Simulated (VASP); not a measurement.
# Generalised stacking fault for 7 elements with space group P6₃/mmc

PBE, constrained relaxations along a path, VASP 6.6.1. Path: generalised stacking fault, a/3<10-10> on (0001); Layers in the cell: 8.

| System | k mesh | Unstable fault energy (mJ/m²) | Energy at the end of the slip (mJ/m²) |
|---|---|---|---|
| Zr | 15 × 15 × 3 | 263 | 219 |
| Tc | 18 × 18 × 3 | 546 | 238 |
| Ru | 18 × 18 × 3 | 1008 | 624 |
| Cd | 17 × 17 × 2 | 57 | 42 |
| Hf | 16 × 16 × 3 | 447 | 317 |
| Os | 18 × 18 × 3 | 1356 | 784 |
| Tl | 14 × 14 × 2 | 39 | 28 |

Limits: the faults repeat once a cell, and the in-plane lattice is that of the given cell.

## Input for Ru

INCAR:
```
PREC = Normal
ENCUT = 300
EDIFF = 1E-6
ISMEAR = 1
SIGMA = 0.2
LREAL = F
LASPH = T
NELM = 100
ALGO = Normal
LWAVE = F
LCHARG = F
IBRION = 2
NSW = 100
ISIF = 2
EDIFFG = -0.02
POTIM = 0.5
ISYM = 2
KPAR = 8
```

KPOINTS:
```
k-points
0
Gamma
  18 18 3
```

POSCAR.step1:
```
Ru
1.0
    2.7058000000      0.0000000000      0.0000000000
    1.3529000000      2.3432915376      0.0000000000
    0.0000000000      0.0000000000     17.1276000000
Ru
8
Selective dynamics
Direct
   -0.3333333333      0.6666666667      0.0000000000  F F T
    0.0000000000      0.0000000000      0.1250000000  F F T
   -0.3333333333      0.6666666667      0.2500000000  F F T
    0.0000000000      0.0000000000      0.3750000000  F F T
   -0.3333333333      0.6666666667      0.5000000000  F F T
    0.0000000000      0.0000000000      0.6250000000  F F T
   -0.3333333333      0.6666666667      0.7500000000  F F T
    0.0000000000      0.0000000000      0.8750000000  F F T
```

POSCAR.step2:
```
Ru
1.0
    2.7058000000      0.0000000000      0.0000000000
    1.3529000000      2.3432915376      0.0000000000
   -0.2705800000     -0.1562194358     17.1276000000
Ru
8
Selective dynamics
Direct
   -0.3333333333      0.6666666667      0.0000000000  F F T
    0.0083333333      0.0083333333      0.1250000000  F F T
   -0.3166666667      0.6833333333      0.2500000000  F F T
    0.0250000000      0.0250000000      0.3750000000  F F T
   -0.3000000000      0.7000000000      0.5000000000  F F T
    0.0416666667      0.0416666667      0.6250000000  F F T
   -0.2833333333      0.7166666667      0.7500000000  F F T
    0.0583333333      0.0583333333      0.8750000000  F F T
```

POSCAR.step3:
```
Ru
1.0
    2.7058000000      0.0000000000      0.0000000000
    1.3529000000      2.3432915376      0.0000000000
   -0.5411600000     -0.3124388717     17.1276000000
Ru
8
Selective dynamics
Direct
   -0.3333333333      0.6666666667      0.0000000000  F F T
    0.0166666667      0.0166666667      0.1250000000  F F T
   -0.3000000000      0.7000000000      0.2500000000  F F T
    0.0500000000      0.0500000000      0.3750000000  F F T
   -0.2666666667      0.7333333333      0.5000000000  F F T
    0.0833333333      0.0833333333      0.6250000000  F F T
   -0.2333333333      0.7666666667      0.7500000000  F F T
    0.1166666667      0.1166666667      0.8750000000  F F T
```

POSCAR.step4:
```
Ru
1.0
    2.7058000000      0.0000000000      0.0000000000
    1.3529000000      2.3432915376      0.0000000000
   -0.6764500000     -0.3905485896     17.1276000000
Ru
8
Selective dynamics
Direct
   -0.3333333333      0.6666666667      0.0000000000  F F T
    0.0208333333      0.0208333333      0.1250000000  F F T
   -0.2916666667      0.7083333333      0.2500000000  F F T
    0.0625000000      0.0625000000      0.3750000000  F F T
   -0.2500000000      0.7500000000      0.5000000000  F F T
    0.1041666667      0.1041666667      0.6250000000  F F T
   -0.2083333333      0.7916666667      0.7500000000  F F T
    0.1458333333      0.1458333333      0.8750000000  F F T
```

POSCAR.step5:
```
Ru
1.0
    2.7058000000      0.0000000000      0.0000000000
    1.3529000000      2.3432915376      0.0000000000
   -0.8117400000     -0.4686583075     17.1276000000
Ru
8
Selective dynamics
Direct
   -0.3333333333      0.6666666667      0.0000000000  F F T
    0.0250000000      0.0250000000      0.1250000000  F F T
   -0.2833333333      0.7166666667      0.2500000000  F F T
    0.0750000000      0.0750000000      0.3750000000  F F T
   -0.2333333333      0.7666666667      0.5000000000  F F T
    0.1250000000      0.1250000000      0.6250000000  F F T
   -0.1833333333      0.8166666667      0.7500000000  F F T
    0.1750000000      0.1750000000      0.8750000000  F F T
```

POSCAR.step6:
```
Ru
1.0
    2.7058000000      0.0000000000      0.0000000000
    1.3529000000      2.3432915376      0.0000000000
   -1.0823200000     -0.6248777434     17.1276000000
Ru
8
Selective dynamics
Direct
   -0.3333333333      0.6666666667      0.0000000000  F F T
    0.0333333333      0.0333333333      0.1250000000  F F T
   -0.2666666667      0.7333333333      0.2500000000  F F T
    0.1000000000      0.1000000000      0.3750000000  F F T
   -0.2000000000      0.8000000000      0.5000000000  F F T
    0.1666666667      0.1666666667      0.6250000000  F F T
   -0.1333333333      0.8666666667      0.7500000000  F F T
    0.2333333333      0.2333333333      0.8750000000  F F T
```

POSCAR.step7:
```
Ru
1.0
    2.7058000000      0.0000000000      0.0000000000
    1.3529000000      2.3432915376      0.0000000000
   -1.3529000000     -0.7810971792     17.1276000000
Ru
8
Selective dynamics
Direct
   -0.3333333333      0.6666666667      0.0000000000  F F T
    0.0416666667      0.0416666667      0.1250000000  F F T
   -0.2500000000      0.7500000000      0.2500000000  F F T
    0.1250000000      0.1250000000      0.3750000000  F F T
   -0.1666666667      0.8333333333      0.5000000000  F F T
    0.2083333333      0.2083333333      0.6250000000  F F T
   -0.0833333333      0.9166666667      0.7500000000  F F T
    0.2916666667      0.2916666667      0.8750000000  F F T
```

Commands (each step's output is kept before the next begins):
```
cat potpaw_PBE.64/Ru_pv/POTCAR > POTCAR
# POSCAR: c tilted by 0 of a/3<10-10> on (0001)
cp POSCAR.step1 POSCAR
mpirun -np 8 vasp_std > vasp.out
# POSCAR: c tilted by 0.2 of a/3<10-10> on (0001)
cp POSCAR.step2 POSCAR
mpirun -np 8 vasp_std > vasp.out
# POSCAR: c tilted by 0.4 of a/3<10-10> on (0001)
cp POSCAR.step3 POSCAR
mpirun -np 8 vasp_std > vasp.out
# POSCAR: c tilted by 0.5 of a/3<10-10> on (0001)
cp POSCAR.step4 POSCAR
mpirun -np 8 vasp_std > vasp.out
# POSCAR: c tilted by 0.6 of a/3<10-10> on (0001)
cp POSCAR.step5 POSCAR
mpirun -np 8 vasp_std > vasp.out
# POSCAR: c tilted by 0.8 of a/3<10-10> on (0001)
cp POSCAR.step6 POSCAR
mpirun -np 8 vasp_std > vasp.out
# POSCAR: c tilted by 1 of a/3<10-10> on (0001)
cp POSCAR.step7 POSCAR
mpirun -np 8 vasp_std > vasp.out
```

Timing: 7 timed runs behind this (inputs of 8 atoms) took 11 to 49 min of wall time each (median 21 min), on 8 MPI ranks of various AMD EPYC and Intel Xeon processors. The hosts were shared, so the times are rough.
